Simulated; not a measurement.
**CaSe: a single-point run**

Aim: a sound single-point run of CaSe. The structure is shown as the input types it. The cell is built on a prototype (zincblende) and needn't be the phase found in nature.

Program: an electronic-structure code. Level of theory: density functional or hybrid calculation with the settings of its input, plane waves (as first typed). These are calculated values, not measurements.

3 further runs of the same task are left out: 1 for a known fault of the program, 2 that didn't finish.

## Step 1: The starting structure

Symmetry: F-43m, No. 216, cubic system. Conventional cell: a = 6.559 Å, b = 6.559 Å, c = 6.559 Å, α = 90.00°, β = 90.00°, γ = 90.00°. Ca (site symmetry -43m) has 4 Se at 2.84 Å as nearest neighbours. Around Se (site symmetry -43m) lie 4 Ca at 2.84 Å.

Coordinates:

```
CELL_PARAMETERS angstrom
0.00000 3.27956 3.27956
3.27956 0.00000 3.27956
3.27956 3.27956 0.00000
ATOMIC_POSITIONS crystal
Ca 0.00000 0.00000 0.00000
Se 0.25000 0.25000 0.25000
```

## Step 2: The run

Input file input.yaml:

```yaml
crystal:
  lattice:
    - [0.0, 3.2795613661, 3.2795613661]
    - [3.2795613661, 0.0, 3.2795613661]
    - [3.2795613661, 3.2795613661, 0.0]
  atoms:
    - { symbol: Ca, position: [0.0, 0.0, 0.0] }
    - { symbol: Se, position: [0.25, 0.25, 0.25] }
kpoints:
  mp_grid: { grid: [4, 4, 4] }
hamiltonian:
  xc: pbe
scf:
  occupations: { method: fixed }
  n_extra_bands: 4
  max_iter: 70
output:
  forces: true
  stress: true
  eigenvalues: true
basis:
  ecutrho_ratio: 1
```

On the command line:

```bash
dft run input.yaml --threads 4 --pin off --max-ram 3686MiB --backend cpu --events-out ev --progress --plain --runs-dir out
```

**Question.** How will this run end, and is anything wrong with its input?

This run ends as converged, with warnings (cutoff below recommended). Its log warns: «basis.ecutrho_ratio = 1 (ecutrho = 420 eV) is below the records' recommended 1680 eV»

Look at the input: basis.ecutrho_ratio is 1. The density cutoff must be at least four times the energy cutoff of the waves.

To check: delete basis.ecutrho_ratio (the default then holds).

Run times: of two timed runs behind this (inputs of 2 atoms), the shorter took 2.3 s of wall time and the longer 2.5 s, on 4 threads (processor not recorded). For example: PBE single point, 2.5 s. The program was a development build.
